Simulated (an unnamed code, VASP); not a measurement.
# Cu3O with different potentials

System: Cu₃O (rhenium trioxide prototype, strained and with displaced atoms), 4 atoms in the cell.

```yaml
crystal:
  lattice:
    - [4.08930, 0.07463, 0.11392]
    - [0.07463, 4.15276, 0.08904]
    - [0.11392, 0.08904, 4.35470]
  atoms:
    - { symbol: O, position: [0.01935, 0.42629, 0.27607] }
    - { symbol: Cu, position: [0.47795, 0.30307, 0.32018] }
    - { symbol: Cu, position: [0.99354, 0.89138, 0.29301] }
    - { symbol: Cu, position: [0.01328, 0.34107, 0.77339] }
```
Lattice in Å, positions in fractions of it.

All runs use PBE with spin–orbit coupling; k-mesh 2×2×2 shifted by (0.5, 0.5, 0.5) steps; Fermi–Dirac smearing of 0.15 eV. VASP pressures are printed at a fixed basis; the unnamed code's pressures include its basis correction.

| run | pressure (GPa) | Fx on Cu2 (eV/Å) |
| --- | --- | --- |
| VASP, O/Cu_pv, 680 eV | -7.83 | 0.622 |
| unnamed code hand-made PAW, 930 eV | -7.83 | 0.600 |
| unnamed-code norm-conserving, 1252 eV | -7.83 | 0.604 |
| VASP, O/Cu_pv, 520 eV | -8.99 | 0.621 |

(1) What does the all-electron calculation give for these quantities?

Results:

(1) Unnamed-code all-electron LAPW: pressure -7.83 GPa, Fx on Cu2 0.596 eV/Å. All forces:

| atom | Fx (eV/Å) | Fy (eV/Å) | Fz (eV/Å) |
| --- | --- | --- | --- |
| O1 | -0.381 | -0.028 | -0.277 |
| Cu2 | 0.596 | -0.165 | 0.042 |
| Cu3 | -0.112 | 0.516 | 0.146 |
| Cu4 | -0.104 | -0.323 | 0.089 |

The k-mesh is coarse, so these values belong to this mesh and can lie far from the converged ones. The elements were drawn onto a prototype; most such cells aren't known phases.

Launch command: `vasp_ncl`.
